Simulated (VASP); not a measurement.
# The (0 0 1) face of TiHg in VASP

Wanted: how the (0 0 1) face of TiHg relaxes, and what it costs to take an electron out. The start is a cell from a database of measured crystal structures.

Calculated with VASP 6.6.1; PBEsol; plane waves and PAW (Hg, Ti_sv), in the first sound run; inputs show where later runs differ.

## 1. Set-up

The structure is tetragonal, space group P4/mmm (No. 123). The conventional cell has a = 3.009 Å, b = 3.009 Å, c = 4.041 Å, α = 90.00°, β = 90.00°, γ = 90.00°. Nearest to Hg lie 8 Ti at 2.93 Å and 4 Hg at 3.01 Å. Nearest to Ti lie 8 Hg at 2.93 Å and 4 Ti at 3.01 Å. Farther neighbours are not listed.

## 2. The bulk reference

The surface energy counts from the bulk crystal, run with the slab's cutoff and functional on a dense mesh.

Contents of INCAR:

```
SYSTEM = TiHg
PREC = Normal
ENCUT = 300
EDIFF = 1E-05
NELM = 120
ISMEAR = 1
SIGMA = 0.2
LREAL = .FALSE.
ALGO = Fast
GGA = PS
NBANDS = 18
LORBIT = 11
LWAVE = .FALSE.
LCHARG = .FALSE.
KPAR = 2
```

Contents of POSCAR:

```
TiHg
1.0
    3.0090000000      0.0000000000      0.0000000000
    0.0000000000      3.0090000000      0.0000000000
    0.0000000000      0.0000000000      4.0410000000
Hg Ti
1 1
Direct
    0.0000000000      0.0000000000      0.0000000000
    0.5000000000      0.5000000000      0.5000000000
```

Contents of KPOINTS:

```
Automatic mesh
0
Gamma
14 14 10
0 0 0
```

Potentials, in the order of the species: Hg and Ti_sv (PBE family, release 64).

The run is started by

```sh
$ mpirun -np 2 vasp_std
```

What it wrote:

```text
[banner, memory and clock lines left out]
running    2 mpi-ranks, on    1 nodes
 distrk:  each k-point on    1 cores,    2 groups
 distr:  one band on    1 cores,    1 groups

 POSCAR found type information on POSCAR HgTi
 POSCAR found :  2 types and       2 ions
|                                                                             |
|               ----> ADVICE to this user running VASP <----                  |
|                                                                             |
|     You enforced a specific xc type in the INCAR file but a different       |
|     [... a line on the potential file left out ...]
|     I HOPE YOU KNOW WHAT YOU ARE DOING!                                     |
|                                                                             |

 LDA part: xc-table for (Slater+PW92), standard interpolation
 POSCAR, INCAR and KPOINTS ok, starting setup
 FFT: planning ... GRIDC
 FFT: planning ... GRID_SOFT
 FFT: planning ... GRID
 WAVECAR not read
 entering main loop
       N       E                     dE             d eps       ncg     rms          rms(c)
DAV:   1     0.174825675009E+03    0.17483E+03   -0.97531E+03  8010   0.107E+03
DAV:   2     0.256258422895E+01   -0.17226E+03   -0.16862E+03  8136   0.335E+02
DAV:   3    -0.102028379651E+02   -0.12765E+02   -0.12654E+02 13076   0.825E+01
DAV:   4    -0.105397519535E+02   -0.33691E+00   -0.33466E+00  8842   0.110E+01
DAV:   5    -0.105465124723E+02   -0.67605E-02   -0.67591E-02  9334   0.135E+00    0.102E+01
RMM:   6    -0.926265383386E+01    0.12839E+01   -0.32820E+00  8765   0.166E+01    0.385E+00
RMM:   7    -0.916424742213E+01    0.98406E-01   -0.53567E-01 10169   0.494E+00    0.339E+00
RMM:   8    -0.915612934468E+01    0.81181E-02   -0.13045E-01 10706   0.233E+00    0.152E+00
RMM:   9    -0.915417569038E+01    0.19537E-02   -0.34658E-02 10455   0.183E+00    0.283E-01
RMM:  10    -0.915526898646E+01   -0.10933E-02   -0.21865E-02 11182   0.829E-01    0.200E-01
RMM:  11    -0.915542195614E+01   -0.15297E-03   -0.61315E-03 11534   0.574E-01    0.736E-02
WARNING in EDDRMM: call to ZHEGV failed, returncode =   8  4     15
RMM:  12    -0.915582595218E+01   -0.40400E-03   -0.42710E-03 11433   0.302E-01    0.229E-02
WARNING in EDDRMM: call to ZHEGV failed, returncode =   6  3     10
RMM:  13    -0.915595797523E+01   -0.13202E-03   -0.12451E-03 11209   0.168E-01    0.225E-02
RMM:  14    -0.915605252366E+01   -0.94548E-04   -0.96358E-04  9868   0.114E-01    0.192E-02
RMM:  15    -0.915609146812E+01   -0.38944E-04   -0.36636E-04  9513   0.865E-02    0.123E-02
RMM:  16    -0.915612270399E+01   -0.31236E-04   -0.35129E-04  9063   0.721E-02    0.164E-02
RMM:  17    -0.915613741638E+01   -0.14712E-04   -0.15032E-04  7460   0.451E-02    0.913E-03
RMM:  18    -0.915615068125E+01   -0.13265E-04   -0.13808E-04  6656   0.365E-02    0.674E-03
RMM:  19    -0.915615700162E+01   -0.63204E-05   -0.66957E-05  6405   0.322E-02
   1 F= -.91561570E+01 E0= -.91551994E+01  d E =-.287289E-02
```

Run time: 27 s. Hardware: 2 MPI ranks of AMD EPYC 7R43, shared host; peak memory 0.25 GiB.

The logs omit lines about the potential files and the build; timing stands in the text.

From OUTCAR (step 2):

```text
ion  position               nearest neighbor table
   1  0.000  0.000  0.000-   2 2.93   2 2.93   2 2.93   2 2.93   2 2.93   2 2.93   2 2.93   2 2.93

  LATTYP: Found a simple tetragonal cell.
 ALAT       =     3.0090000000
 C/A-ratio  =     1.3429710867

 Subroutine GETGRP returns: Found 16 space group operations
 (whereof 16 operations were pure point group operations)

The static configuration has the point symmetry D_4h.

 Found    216 irreducible k-points:

   k-points           NKPTS =    216   k-points in BZ     NKDIM =    216   number of bands    NBANDS=     18

   dimension x,y,z NGX =    14 NGY =   14 NGZ =   18
   dimension x,y,z NGXF=    28 NGYF=   28 NGZF=   36

   ENCUT  =  300.0 eV  22.05 Ry    4.70 a.u.   4.25  4.25  5.71*2*pi/ulx,y,z

   NELECT =      24.0000    total number of electrons

 k-points in reciprocal lattice and weights: Automatic mesh
   0.00000000  0.00000000  0.00000000       0.001
   0.07142857  0.00000000  0.00000000       0.002
   0.14285714  0.00000000  0.00000000       0.002
   0.21428571  0.00000000  0.00000000       0.002
   0.28571429  0.00000000  0.00000000       0.002
   0.35714286  0.00000000  0.00000000       0.002
   0.42857143  0.00000000  0.00000000       0.002
   0.50000000  0.00000000  0.00000000       0.001
   0.07142857  0.07142857  0.00000000       0.002
[...]
0.50000000  0.42857143  0.50000000       0.002
   0.50000000  0.50000000  0.50000000       0.001

 average (electrostatic) potential at core
       1 -37.3952       2 -74.5544

 E-fermi :   6.2837

 k-point     1 :       0.0000    0.0000    0.0000
  band No.  band energies     occupation
    ...
      8      -0.6911      2.00000
      9      -0.6911      2.00000
     10      -0.2120      2.00000
     11       5.8390      2.00728
     12       5.9882      2.05728
     13       7.5078     -0.00000
     14       8.2439     -0.00000
     15       8.2439     -0.00000
     16       8.7796     -0.00000
     17      14.0928      0.00000
    ...

 k-point     2 :       0.0714    0.0000    0.0000
  band No.  band energies     occupation
    ...
      8      -0.7387      2.00000
      9      -0.6819      2.00000
     10      -0.2471      2.00000
     11       5.8647      2.01162
     12       6.0227      2.06914
     13       7.1203     -0.00000
     14       8.2345     -0.00000
     15       8.6943     -0.00000
     16       8.7422     -0.00000
     17      13.5574      0.00000
    ...

 k-point     3 :       0.1429    0.0000    0.0000
  band No.  band energies     occupation
    ...
      8      -0.8707      2.00000
      9      -0.6569      2.00000
     10      -0.3458      2.00000
     11       5.8820      2.01554
     12       6.1561      1.87258
     13       6.5937     -0.05074
     14       8.2076     -0.00000
     15       8.4714     -0.00000
     16       9.5985     -0.00000
     17      12.4163      0.00000
    ...

  Total       -0.7596701     -0.7596701     -0.5670354      0.0000000      0.0000000      0.0000000
  in kB      -33.2661402    -33.2661402    -24.8306190      0.0000000      0.0000000      0.0000000
  external PRESSURE =     -30.4542998 kB  Pullay stress =       0.0000000 kB

  energy-cutoff  :      300.00
  volume of cell :       36.59
      direct lattice vectors                 reciprocal lattice vectors
     3.009000000  0.000000000  0.000000000     0.332336324  0.000000000  0.000000000
     0.000000000  3.009000000  0.000000000     0.000000000  0.332336324  0.000000000
     0.000000000  0.000000000  4.041000000     0.000000000  0.000000000  0.247463499

 POSITION                                       TOTAL-FORCE (eV/Angst)
 -----------------------------------------------------------------------------------
      0.00000      0.00000      0.00000         0.000000      0.000000      0.000000
      1.50450      1.50450      2.02050         0.000000      0.000000      0.000000
 -----------------------------------------------------------------------------------
    total drift:                                0.000000     -0.000000     -0.000000

  FREE ENERGIE OF THE ION-ELECTRON SYSTEM (eV)
  ---------------------------------------------------
  free  energy   TOTEN  =        -9.1561570016 eV

  energy  without entropy=       -9.1532841090  energy(sigma->0) =       -9.15519937

 total charge
# of ion       s       p       d       tot
------------------------------------------
    1        0.846   0.615   9.198  10.659
    2        2.169   6.089   1.879  10.137
--------------------------------------------------
tot          3.015   6.704  11.077  20.796

[... 3 further parts left out ...]
```

The PAW data sets were made with PBE, which is usual practice but a small mismatch for other functionals.

This step gave:

```yaml
electronic_cycles: 19
electrons: 24
free_energy_toten: -9.156 eV
energy_at_zero_smearing: -9.155 eV
fermi_energy: 6.284 eV
labelled_metallic_from_the_levels_on_this_mesh: yes
```

Energy at zero smearing: -9.15520 eV.

(Continued in part 2 of 6.)

[Lines on the potential files, build, host, timing and source positions are cut from VASP's logs without a mark.]

[Logs are printed without paths, hosts, clocks, repeated set-up lines and the standing remarks that a program may print on its own settings, such as how far it seeks lower states.]

[Hosts, paths, dates, database ids (printed as entryN), source tags and the programs' standing remarks are cut or masked in the printed files.]

[In band tables of VASP the shares of atoms and orbitals are scaled to a sum of 1 inside the atoms' spheres.]

[Runs that stopped without an error message from VASP are left out.]
